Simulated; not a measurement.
HgF2 in the CdI2-type structure

Method: PBEsol, scalar-relativistic; no spin polarisation; PAW, 420 eV, 10×10×6 k-mesh, Gaussian smearing of 0.05 eV. The datasets are the program's generated set soft_2.

```
CELL_PARAMETERS angstrom
3.62834 0.00000 0.00000
-1.81417 3.14224 0.00000
0.00000 0.00000 4.31911
ATOMIC_POSITIONS crystal
Hg 0.00000 0.00000 0.00000
F 0.33333 0.66667 0.22809
F 0.66667 0.33333 0.77191
```

This is a trial structure; measured cells of the compound in the Crystallography Open Database are in space group Fm-3m.

The run above is the reference. The same cell was run again with other input settings; several of them aren't fit for production, so the rows show the settings' effect and aren't properties of the material.

```tsv
keys changed	outcome	ΔE (meV/atom)	P (GPa)	gap on the mesh (eV)	cell moment (μB)	largest force component (eV/Å)	SCF iterations	rough core-seconds	new warnings
none (reference)	converged	0.0	0.0	1.12	–	0.000	–	–	–
scf.mixing.preconditioner: "none"	converged	0.0	0.0	1.12	–	0.000	6	9	–
```

ΔE is the energy with the smearing extrapolated to zero. It is left out where the change alters the Hamiltonian or the spin treatment. The varied runs start from atomic densities (corrected by the program's trained start where that serves), with the default search for lower states unless a row changes it.

What happens with these changes: hamiltonian.xc: "pbesol" → "lda"; basis.ecutwfc: 420 → "36.7 Ry"?

outcome converged, P (GPa) -4.0, gap on the mesh (eV) 1.02, largest force component (eV/Å) 0.208, SCF iterations 7, rough core-seconds 8.

Changing scf.mixing.preconditioner only steers the path to self-consistency, so the energy stays within 0.5 meV/atom.

2 further runs (cut off, refused for memory, with changed atoms or starts, or in doubt) are left out.

Of the reference: Semilocal functionals underestimate band gaps, commonly by a third or more. No spin–orbit coupling, a notable omission for heavy elements.
